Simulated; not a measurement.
Computed with DFT PBE, scalar-relativistic, plane waves, PAW. All cells share a 420 eV cutoff and Γ-centred k meshes spaced at most about 0.3 Å⁻¹ (2π included). No spin polarisation.

These are static total energies at zero pressure.

Two forms of Be3CdO4 were relaxed alike.

A. Space group I-42m (No. 121), tetragonal, a = 4.251 Å, c = 7.928 Å. Be on a site of symmetry -4 has 4 O at 1.74 Å; around Be on a site of symmetry -42m lie 4 O at 1.68 Å; Cd is surrounded by 4 O at 2.12 Å; O has 3 Be at 1.68–1.74 Å and 1 Cd at 2.12 Å.

B. Space group Pm (No. 6), monoclinic, a = 4.612 Å, b = 2.834 Å, c = 5.967 Å, β = 92.0°. Be on its first site has 1 O at 1.58 Å and 3 O at 1.69–1.73 Å; around Be on its second site lie 3 O at 1.60–1.61 Å; Be on its third site has 3 O at 1.59–1.60 Å and 1 O at 2.09 Å; Cd has 4 O at 2.16–2.22 Å and 1 O at 2.61 Å; O on its first site has 3 Be at 1.61–1.69 Å and 1 Be at 2.09 Å; 3 more sites not described.

Question: Which form is favoured at zero pressure, and by what margin per atom?

Answer: B is lower, by 12 meV/atom. A has Be and Cd ordered on zinc blende sites, space group I-42m (No. 121), 9.0 Å³/atom and a gap of 3.00 eV on its mesh; B has space group Pm (No. 6), 9.7 Å³/atom and a gap of 1.67 eV. Counting O atoms around Be and Cd (those within 1.25 times the shortest such distance or 1.15 times the sum of covalent radii; a plus sign parts nearer from farther groups; a slash parts the counts of unlike sites), A has Be 4, Cd 4 and B has Be 3/4, Cd 4+1. The lower one is the more open, so pressure narrows the difference. Both come from invented guesses. The lowest form computed isn't among them: it has space group Ama2 (No. 40), 9.7 Å³/atom and lies 99 meV/atom below the best shown.

Kohn–Sham gaps at this level usually fall short of measured ones. Cells relaxed within their symmetry can be saddle points. Some types were kept out of the candidates beforehand, so the set may lack a known form.
